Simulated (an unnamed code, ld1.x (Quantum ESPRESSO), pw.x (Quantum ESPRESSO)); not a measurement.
## Be (Z = 4): does the TM potential hold in the solid?

```json
{
  "Element": "Be",
  "Generator": "ld1.x (Quantum ESPRESSO) 7.5",
  "Type": "norm-conserving Troullier–Martins (Kleinman–Bylander form)",
  "Functional": "PBEsol",
  "Relativity": "scalar-relativistic",
  "Frozen core": "[He]",
  "Valence charge": "2",
  "Reference configuration": "2s2 2p0",
  "Partial waves": "2p (bound, empty): rc 4.20 bohr; 3d channel at 0.3 Ry: rc 4.45 bohr; 2s (bound): rc 1.45 bohr",
  "Local potential": "the s channel",
  "Core correction": "Bessel-smoothed model core, default radius (core density twice the valence density)"
}
```

Crystal test: fcc Be in pw.x 7.5, no spin, 18³ k-points, Fermi–Dirac smearing 0.01 Ry, cutoffs 50/200 Ry. The reference is all-electron LAPW (unnamed code) with the same functional, mesh and smearing; V0 and B0 come from Birch–Murnaghan fits to the pressures at five volumes. Errors are pseudo minus all-electron; Δ is the rms difference of the E(V) curves that follow from these fits, minima aligned, over ±6 % about the mean V0. Mesh and smearing are coarse, so the numbers serve the comparison and aren't converged zero-temperature values; the lattice is a test structure that the element need not adopt.

All-electron: a0 = 3.149 Å (V0 = 7.81 Å³/atom), B0 = 120.1 GPa.

Problem. How far does the potential miss the all-electron equation of state?

Solution. mean pressure error (GPa): -59.21. The pressure does not cross zero within the volumes sampled, so no fit is given. The largest radius (4.45 bohr) exceeds half the bond length (2.11 bohr), so the spheres overlap, which is one possible source of error among others. This is a poor potential for the solid. The pseudo pressure rises with volume over the whole range, a mechanical instability.

| V (Å³/atom) | P all-electron (GPa) | P pseudo (GPa) |
| --- | --- | --- |
| 7.446 | 6.20 | -62.49 |
| 7.642 | 2.70 | -60.88 |
| 7.838 | -0.43 | -59.30 |
| 8.034 | -3.24 | -57.73 |
| 8.230 | -5.76 | -56.20 |

Problem. At the middle volume, how do free energy and pressure move when the wave cutoff is lowered (ecutrho kept at four times it)?

Solution.

| cutoff (Ry) | shift of F (meV/atom) | shift of P (GPa) |
| --- | --- | --- |
| 22 | +13.4 | -0.16 |
| 30 | +5.8 | -0.41 |
| 40 | +0.3 | -0.15 |

The run at the middle volume (195 k-points, 5 iterations) took about 2.6 s on one core of a shared host (Neoverse-V2, 96 threads, 742 GiB, load 54).
